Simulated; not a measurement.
**Be started midway between two neighbours in cubic perovskite SrHfO3, 41 atoms, charge 0**

All numbers come from an electronic-structure code (PAW, plane waves, no spin–orbit coupling) at the single k point (¼, ¼, ¼) without its symmetry partners. The atoms were relaxed with PBEsol in a fixed cell; other functionals are single points on those atoms unless said otherwise. The valence top and gap of the host come from its small cell on a dense mesh, with the band extrema sought between the mesh points, lined up by the mean potential, PBEsol gap 3.72 eV, HSE06 gap 5.38 eV, r²SCAN gap 4.39 eV.

Cell: a = 8.211 Å, b = 8.211 Å, c = 8.211 Å, α = 90.00°, β = 90.00°, γ = 90.00°.

Nearest atoms after relaxation, from the placed atom (for vacancies from the middle of the vacant sites): O at 1.58 Å, O at 1.68 Å, O at 1.75 Å, Hf at 2.48 Å, Sr at 2.52 Å, Sr at 2.62 Å, Hf at 2.75 Å, Hf at 2.95 Å.

Chemical potentials μ are those of reference phases of the elements at zero temperature by the same functional (the usual solids, diamond for C, grey Sn, and the molecules H2, N2, O2, F2, Cl2, Br2 and S8).

| functional | E(defect) − E(host) − Σ nμ + q·E_VBM (eV) | monopole (eV) | alignment (eV) | formation energy at E_F = VBM (eV) | moment (μB) | wall time, shared host |
| --- | --- | --- | --- | --- | --- | --- |
| PBEsol | 2.71 | 0.00 | 0.00 | 2.71 | 0 (no spin) | 110 s on 8 threads of Platinum 8259CL (relaxation) |
| HSE06 | 3.35 | 0.00 | 0.00 | 3.35 | 0 (no spin) | 120 s on 8 threads of Platinum 8259CL |
| r²SCAN | 3.50 | 0.00 | 0.00 | 3.50 | 0 (no spin) | 18 s on 8 threads of Platinum 8259CL |

HSE06 one-electron levels near the gap (the ten most localised at most), from the host's valence top:

```csv
level (eV),spin,filling,atoms sharing it,element of the atom with most weight
-0.14,both,2.00,6.7,O
4.07,both,2.00,7.5,Be
```

r²SCAN one-electron levels near the gap (the ten most localised at most), from the host's valence top:

```csv
level (eV),spin,filling,atoms sharing it,element of the atom with most weight
-0.27,both,2.00,13.5,spread
-0.10,both,2.00,6.3,O
3.64,both,2.00,7.8,Be
```

All elements are taken at their own reference at once; growth conditions shift these energies, within the limits that competing phases set.

The ideal cubic host may itself distort, and that gain is in these energies.

One k point and a cell of this size can leave errors of several tenths of an eV in such numbers.

Hardware used for the timed runs behind this: 7 to 8 threads of Arm Neoverse V2 or Intel Xeon Platinum 8259CL, plus one NVIDIA GB200 GPU for one of the runs. The machines were shared, and the program was a development build.
